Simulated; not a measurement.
Computed with an electronic-structure code, DFT PBE, scalar-relativistic, plane waves, PAW. The screen uses 420 eV, coarse Γ-centred meshes (up to 0.6 Å⁻¹ on the start cell), Gaussian smearing of 0.2 eV, tolerances of 0.08 eV/Å and 0.8 GPa and 16 steps at most, with the symmetry of each start kept. No spin polarisation. Energies are free energies per atom, good to about 0.1 eV/atom between metallic cells, end volumes are rough, and groups of ends are read at 0.1 Å.

Two trial cells of ReP4Au3, not yet relaxed:

A.

```
Re P Au
1.0
     4.21001    0.00000    0.00000
     0.00000    4.21001    0.00000
     0.00000    0.00000   11.84328
Re P Au
1 4 3
Direct
  0.00000 0.00000 0.00000
  0.00000 0.50000 0.62406
  0.50000 0.00000 0.37594
  0.00000 0.50000 0.12904
  0.50000 0.00000 0.87096
  0.50000 0.50000 0.74759
  0.00000 0.00000 0.50000
  0.50000 0.50000 0.25241
```

B.

```
Re P Au
1.0
     5.70435    0.00000    0.00000
     0.00000    5.70435    0.00000
     0.00000    0.00000    5.70435
Re P Au
1 4 3
Cartesian
  0.0000 0.0000 0.0000
  2.8522 0.0000 0.0000
  0.0000 2.8522 0.0000
  0.0000 0.0000 2.8522
  2.8522 2.8522 2.8522
  0.0000 2.8522 2.8522
  2.8522 0.0000 2.8522
  2.8522 2.8522 0.0000
```

Question: Does the order of the two change on relaxation?

Answer: As given, A is lower by 0.33 eV/atom. Relaxed, A is lower by 0.17 eV/atom, so the order holds. A goes from P-4m2 at 26.2 Å³/atom to P-4m2 at 21.1 Å³/atom and gains 0.39 eV/atom. B goes from Pm-3m at 23.2 Å³/atom to Pm-3m at 16.9 Å³/atom and gains 0.54 eV/atom. The closest pair in A goes from P–Au at 2.56 Å to Re–P at 2.28 Å. The closest pair in B goes from P–Au and Re–P at 2.85 Å to P–Au and Re–P at 2.57 Å. At the end: counting P atoms around Au and Re (those within 1.25 times the shortest such distance or 1.15 times the sum of covalent radii, 1.27 where that leaves under three), A has Re 4, Au 4 and B has Re 6, Au 6.

Spin–orbit coupling, which can matter for Au and Re, is left out.

Run times: of two of the runs behind this (PBE cell relaxation; inputs of 8 atoms), the shorter needed 4.5 s of wall time and the longer 22 s, on one thread of AMD EPYC 9R45 (Zen 5). Launch command: `dft run input.yaml --threads 1 --pin off --max-ram 2560MiB --backend cpu --events-out ev --progress --plain --runs-dir out`. The hosts were shared with other jobs. The program was a development build.
